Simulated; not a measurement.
Theory: DFT PBE, scalar-relativistic, plane waves, PAW. Cutoff 420 eV, Γ-centred meshes of about 0.25 Å⁻¹ or finer for metals and 0.3 Å⁻¹ for insulators (2π included), Gaussian smearing. No spin polarisation.

Relaxed structures of AlIn3N2, with energies over the first row. Coordination counts N atoms around Al and In (those within 1.25 times the shortest such distance or 1.15 times the sum of covalent radii; a plus sign parts nearer from farther groups; the shortest distance is added where it is long for a bond; a slash parts the counts of unlike sites).

```csv
#,form,sites,V (Å³/atom),coordination,ΔE (meV/atom)
1,P-3m1,"Al 1a; In 2d, 1b; N 2d",17.5,"Al 6, In 1/6+6 from 5.5 Å",0
2,Ibam,"Al 4a; In 4b, 8j; N 8j",17.6,"Al 4, In 2/12 from 3.8 Å",6
```

A further structure, relaxed alike:

```
Al In N
1.0
     3.54648    0.00000    0.00000
    -1.77324    3.07135    0.00000
     0.00000    0.00000   10.30985
Al In N
1 3 2
Direct
  0.00000 0.00000 0.97841
  0.33333 0.66667 0.23627
  0.66667 0.33333 0.52724
  0.33333 0.66667 0.77697
  0.00000 0.00000 0.15803
  0.33333 0.66667 0.44509
```

Q: Where does it fall in the ranking, and at what energy?

A: It is the highest, 57 meV/atom above row 1, with space group P3m1 (No. 156) and 18.7 Å³/atom. Counting N atoms around Al and In, this cell has Al 1, In 1 from 3.4 Å/3/4 and row 1 has Al 6, In 1/6+6 from 5.5 Å. Around Al lie 1 N at 1.85 Å and 3 In at 2.92 Å; In on its first site is surrounded by 4 N at 2.15–2.20 Å; In on its second site has 3 N at 2.22 Å and 3 In at 3.29 Å; around N on its first site lie 1 Al at 1.85 Å and 3 In at 2.20 Å; 2 more sites not described.

Even the lowest cell shown lies +0.08 eV/atom against the elements' standard structures at this level. The k mesh leaves some 4 meV/atom of noise in the energy of each metallic cell. Trial moments fell under 0.15 μB along the way in P-3m1, Ibam and P3m1; another start might hold them. Row 1 has imaginary phonons (to 36i cm⁻¹ on its k mesh, which matters in a metal), so it may be a saddle point. Other cells relaxed within their symmetry can be saddle points. Some candidate types were left out of the draw beforehand, so a known form may be missing.

Wall times, where recorded: PBE single point (6 runs, 6 to 12 atoms), 19 to 78 s each on one thread; PBE cell relaxation (3 runs, 6 to 12 atoms), 2.3 to 10 min each on one thread; PBE phonon run, 17 min on 3 threads. They ran on Arm Neoverse V1. Launch command of the longest: `dft run input.yaml --threads 3 --pin off --max-ram 7680MiB --backend cpu --events-out ev --progress --plain --runs-dir out`. This isn't a like-for-like benchmark. The hosts were shared with other jobs. The program was a development build.
